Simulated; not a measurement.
Computed with DFT PBE, scalar-relativistic, plane waves, PAW. All cells share a 420 eV cutoff and Γ-centred k meshes spaced at most about 0.3 Å⁻¹ (about 0.25 or finer for metals, 2π included). No spin polarisation.

All energies are static (0 K, no zero-point motion).

Question: Order these relaxed structures of Zr2NbC2 by energy, lowest first, with the energy over the lowest of them.
1.

```
Zr Nb C
1.0
     3.46323    0.00000    0.00000
    -1.73161    2.99924    0.00000
     0.00000    0.00000   15.45597
Zr Nb C
4 2 4
Direct
  0.33333 0.66667 0.92116
  0.66667 0.33333 0.42116
  0.66667 0.33333 0.07884
  0.33333 0.66667 0.57884
  0.33333 0.66667 0.25000
  0.66667 0.33333 0.75000
  0.00000 0.00000 0.25000
  0.00000 0.00000 0.75000
  0.00000 0.00000 0.00000
  0.00000 0.00000 0.50000
```

2.

```
Zr Nb C
1.0
     3.29233    0.00000    0.00000
    -1.64616    2.85124    0.00000
     0.00000    0.00000    7.84993
Zr Nb C
2 1 2
Direct
  0.66667 0.33333 0.68354
  0.33333 0.66667 0.31646
  0.00000 0.00000 0.00000
  0.66667 0.33333 0.16354
  0.33333 0.66667 0.83646
```

Answer: 2 (0 meV/atom), 1 (489 meV/atom). Forms: cell 2 P-3m1; cell 1 P6_3/mmc. Counting C atoms around Nb and Zr (those within 1.25 times the shortest such distance or 1.15 times the sum of covalent radii, 1.27 where that leaves under three): cell 2 has Zr 3, Nb 6; cell 1 has Zr 3, Nb 3. Both come from invented guesses.

Cells relaxed within their symmetry can be saddle points. Some structure types and database cells were kept out of the candidates from the start, so a known form may be missing.
